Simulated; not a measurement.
Input deck for the program, then the block of the output on the nuclei.

The cell is a structure deposited in the COD, relaxed with PBE at fixed cell and then changed (z compressed by 3 %, ions relaxed).

```yaml
crystal:
  lattice:
    - [4.735, 0.0, 0.0]
    - [0.0, 6.025, 0.0]
    - [0.0, 0.0, 5.0537]
  atoms:
    - { symbol: Mo, position: [0.2454697691, 0.1220606813, 0.0795528607] }
    - { symbol: Mo, position: [0.2545302309, 0.3779393187, 0.5795528607] }
    - { symbol: Mo, position: [0.7454697691, 0.3779393187, 0.9204471393] }
    - { symbol: Mo, position: [0.7545302309, 0.1220606813, 0.4204471393] }
    - { symbol: Mo, position: [0.7545302309, 0.8779393187, 0.9204471393] }
    - { symbol: Mo, position: [0.7454697691, 0.6220606813, 0.4204471393] }
    - { symbol: Mo, position: [0.2545302309, 0.6220606813, 0.0795528607] }
    - { symbol: Mo, position: [0.2454697691, 0.8779393187, 0.5795528607] }
    - { symbol: C, position: [0.0, 0.3770370523, 0.25] }
    - { symbol: C, position: [0.5, 0.1229629477, 0.75] }
    - { symbol: C, position: [0.0, 0.6229629477, 0.75] }
    - { symbol: C, position: [0.5, 0.8770370523, 0.25] }
kpoints:
  mp_grid: { grid: [9, 7, 9] }
scf:
  occupations: { method: fermi_dirac, width: 0.05 }
hamiltonian:
  xc: pbe
  pseudopotentials: { kind: paw }
output:
  forces: true
  stress: true
  populations: true
  efg: { quadrupole_moments_barn: { Mo: -0.022 }, contact_densities: true }
  write_density: true
  write_potential: true
  elf: true
  volumetric_format: npy
relax:
  f_tol: 0.02
  max_steps: 60
```

```sh
dft run input.yaml --threads 4 --pin off --max-ram 8192MiB --backend cpu --events-out ev --progress --plain --runs-dir out
```

The run relaxes the ions first, and the block belongs to the relaxed positions.

Of the output, the block on the nuclei alone is shown; the set-up, the SCF iterations, energies, forces and stress are cut. One atom of each set with nearly equal values is shown.

```
--- PAW observables at the nuclei: V_zz in 10²¹ V/m², potentials from the cell's mean, atoms counted from 1 ---
  atom   1  Mo V_zz =    -6.200620   η = 0.5918   by run symmetry: allowed   C_q = +3.2985 MHz
            electrostatic potential = -6362.018380 V   contact ρ = 595263.281613 e/Å³
  atom   9  C  V_zz =    -0.307464   η = 0.6030   by run symmetry: allowed
            electrostatic potential = -428.444755 V   contact ρ = 869.382348 e/Å³
```

The relaxation (4 steps) took 32 s of wall time (2.1 min of CPU time) and 1.3 GiB at its peak, on 4 threads of Intel Xeon 6975P-C (Granite Rapids) (x86_64; 16 cores open to the job, memory cap 8.0 GiB, no GPU), a shared host with a load of 0.1 a core.

With no gap above 0.1 eV, as in a metal, the gradients can converge slowly in k. Without spin–orbit coupling (the program notes it for Mo) the gradients can shift by some per cent, and by up to a factor of two, as the program warns. At this changed cell the PBE pressure is 13 GPa.
